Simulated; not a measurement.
System: HoN (rock salt type), 2 atoms in the cell.

Level of theory: PBE, all-electron LAPW, point nucleus.

k-mesh 8×8×8 Γ-centred; Fermi–Dirac smearing of 0.1 eV; no spin polarisation; no spin–orbit coupling.

```yaml
crystal:
  lattice:
    - [0.00000, 2.43700, 2.43700]
    - [2.43700, 0.00000, 2.43700]
    - [2.43700, 2.43700, 0.00000]
  atoms:
    - { symbol: Ho, position: [0.00000, 0.00000, 0.00000] }
    - { symbol: N, position: [0.50000, 0.50000, 0.50000] }
```
Lattice in Å, positions in fractions of it.

(1) What pressure does the calculation give?

Results:

(1) The pressure is -2.45 GPa, so at these settings the cell is stretched and would shrink.

The k-mesh is modest, so these values aren't fully converged in k. The open f shell is treated without spin here, so this is a model state and not the ground state.
